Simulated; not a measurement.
What a trial cell of CdGe3 relaxes into

All numbers below come from an electronic-structure code, DFT PBE, scalar-relativistic, plane waves, PAW. Cutoff 420 eV, Γ-centred k mesh, Gaussian smearing, no spin polarisation in the final step.

The start puts CdGe3 on the ReO3 structure type (Pm-3m, No. 221), with Cd in place of Re, Ge in place of O, at a guessed volume.

```yaml
crystal:
  lattice:
    - [4.60057, 0.00000, 0.00000]
    - [0.00000, 4.60057, 0.00000]
    - [0.00000, 0.00000, 4.60057]
  atoms:
    - { symbol: Cd, position: [0.00000, 0.00000, 0.00000] }
    - { symbol: Ge, position: [0.50000, 0.00000, 0.00000] }
    - { symbol: Ge, position: [0.00000, 0.50000, 0.00000] }
    - { symbol: Ge, position: [0.00000, 0.00000, 0.50000] }
```

Cell and atoms relax at zero pressure; the relaxation can't lower the symmetry of the start. After a coarse first stage the cell is made exact in the group found at 0.06 Å.

The zero of energy is the elements' standard structures at the same level; no fitted shifts are applied.

Which crystal results?

It keeps Pm-3m (No. 221). The result has the ReO3 structure. Conventional cell: a = 5.260 Å. Cd has 6 Ge at 2.63 Å; Ge has 2 Cd at 2.63 Å.

Space group Pm-3m (No. 221). a = 5.260 Å, b = 5.260 Å, c = 5.260 Å, α = 90.00°, β = 90.00°, γ = 90.00°
```
atom site symmetry x y z
  Cd    1a m-3m  0.0000  0.0000  0.0000
  Ge    3d    4/mm.m  0.5000  0.0000  0.0000
```

What are its volume, energy, density and gap?

The volume per atom is 36.38 Å³ and the density is 3.77 g/cm³. The energy over the elements is 1.15 eV/atom and the gap on the 8×8×8 mesh is 0 eV (a metal).

The final run used a 8×8×8 mesh on its 4-atom cell and 0.10 eV smearing. For metals, differences of a few meV/atom aren't resolved. A structure relaxed within its symmetry needn't be a true minimum.

Cost: 5 timed runs behind this (inputs of 2 to 4 atoms) needed 1.4 to 27 s of wall time each (median 11 s), on one thread (processor not recorded). Of these: PBE single point, 2.2 s; PBE cell relaxation (2 runs), 22 to 27 s each. The times give a sense of scale, and aren't a controlled comparison. The program was a development build.
